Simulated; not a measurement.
The calculation used DFT PBE, scalar-relativistic, plane waves, PAW. Settings: cutoff 420 eV, Γ-centred meshes spaced at most about 0.3 Å⁻¹ (2π included), Gaussian smearing. No spin polarisation in the final relaxations.

All energies are static (0 K, no zero-point motion).

Two relaxed structures of SnPb2Se3:

A.

Space group Cmcm (No. 63). a = 4.324 Å, b = 12.296 Å, c = 13.265 Å, α = 90.00°, β = 90.00°, γ = 90.00°
```csv
atom,site,symmetry,x,y,z
Sn,4c,m2m,0.5000,0.3671,0.2500
Pb,8f,m..,0.5000,0.3679,0.5828
Se,8f,m..,0.5000,0.1362,0.5872
Se,4c,m2m,0.5000,0.1456,0.2500
```

B.

Space group Imm2 (No. 44). a = 4.361 Å, b = 13.085 Å, c = 6.209 Å, α = 90.00°, β = 90.00°, γ = 90.00°
```json
{"atom": "Sn", "site": "2b", "symmetry": "mm2", "x": "0.5000", "y": "0.0000", "z": "0.4831"}
{"atom": "Pb", "site": "4d", "symmetry": "m..", "x": "0.0000", "y": "0.1681", "z": "0.9915"}
{"atom": "Se", "site": "4d", "symmetry": "m..", "x": "0.0000", "y": "0.1625", "z": "0.5057"}
{"atom": "Se", "site": "2b", "symmetry": "mm2", "x": "0.5000", "y": "0.0000", "z": "0.0230"}
```

**Question.** Which form is favoured at zero pressure, and by what margin per atom?

**Answer.** B is lower, by 33 meV/atom. A has space group Cmcm (No. 63), 29.4 Å³/atom and a gap of 0.84 eV on its mesh; B has Sn and Pb ordered on rock salt sites, space group Imm2 (No. 44), 29.5 Å³/atom and a gap of 0.35 eV. Counting Se atoms around Pb and Sn (those within 1.25 times the shortest such distance or 1.15 times the sum of covalent radii, 1.27 where that leaves under three; a plus sign parts nearer from farther groups), A has Sn 1+4, Pb 5 and B has Sn 5+1, Pb 6. Both come from invented guesses.

Weakly bound directions are ill-defined at this level, which has no dispersion term (Cmcm), and this can change margins and order among such cells. These runs have no spin–orbit coupling, which can matter for Pb. Kohn–Sham gaps at this level usually fall short of measured ones. The missing spin–orbit coupling can work the other way here. Cells relaxed within their symmetry can be saddle points. The Imm2 cell of SnPb2Se3 came from shaking the Cmcm one.

Timing: of two of the runs behind this (PBE cell relaxation; inputs of 6 to 12 atoms), the shorter needed 91 s of wall time and the longer 5.4 min, on 4 threads of AMD EPYC 7R43 (Zen 3). Launch command: `dft run input.yaml --threads 4 --pin off --max-ram 8192MiB --backend cpu --events-out ev --progress --plain --runs-dir out`. The hosts were shared, and the program was a development build.
